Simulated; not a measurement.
## Two states of CrN

```
Cr N
1.0
     4.22879    2.11440    2.11440
     2.11440    4.22879    2.11440
     2.11440    2.11440    4.22879
Cr N
2 2
Direct
  0.00000 0.00000 0.00000
  0.50000 0.50000 0.50000
  0.25000 0.25000 0.25000
  0.75000 0.75000 0.75000
```

The numbers come from plane-wave PAW DFT: r2SCAN, 500 eV, 7×7×7 Γ-centred k points, fermi-dirac occupations (width 0.01 eV). Nothing was relaxed.

State A: Cr1 up, Cr2 up (collinear spin). State B: Cr1 up, Cr2 down (collinear spin).

**Question.** Which state is lower, and how do they differ?

**Answer.** State B is lower by 90.7 meV an atom at zero smearing.

```
state  free energy (meV/atom)  largest moment in a small sphere (μB)  net moment (μB/cell)  gap on mesh (eV)  pressure (GPa)  largest force (eV/Å)
    A                    90.6                                   2.53                  5.90             metal            -8.0                  0.00
    B                     0.0                                   2.45                  0.00              0.49           -12.8                  0.00
```

Origin: a known structure type with other elements, at an estimated volume, so it need not be a known compound. Caveats: atoms or cell far from equilibrium; semilocal functionals often miss the gap of such magnets; the k mesh is coarse if the cell is a metal.

Of two timed runs behind this (inputs of 4 atoms), the shorter took 39 s of wall time and the longer 49 s, on one thread (processor not recorded). The program was a development build.
